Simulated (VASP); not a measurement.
Here is a VASP 6.6.1 calculation.

Contents of INCAR:

```
SYSTEM = S
PREC = Accurate ; ENCUT = 520
EDIFF = 1E-6 ; ISMEAR = -1
SIGMA = 0.05 ; LREAL = .FALSE.
LASPH = .TRUE. ; NELM = 80
ALGO = Normal ; ISIF = 2
LWAVE = .FALSE. ; LCHARG = .FALSE.
GGA = PE ; NBANDS = 13
```

Contents of KPOINTS:

```
regular mesh
0
G
  12 12 12
  0 0 0
```

The input POSCAR:

```
S
1.0
    0.0000000000      2.8960981134      2.8960981134
    2.8960981134      0.0000000000      2.8960981134
    2.8960981134      2.8960981134      0.0000000000
S
2
Direct
    0.0000000000      0.0000000000      0.0000000000
    0.2500000000      0.2500000000      0.2500000000
```

Potentials or basis: VASP PAW PBE potentials, release 64 (S).

The run is started by

```sh
$ cat potpaw_PBE.64/S/POTCAR > POTCAR
$ mpirun -np 1 vasp_std > vasp.out
```

What does it give for the band gap on the k mesh?

None (metal or under the smearing width).

What does it give for the pressure?

-0.1 GPa.

The PBE single point behind this (2 atoms in its input) needed 19 s (wall time) on one MPI rank of Intel Xeon Platinum 8488C (Sapphire Rapids). The host was shared, so the time is rough.
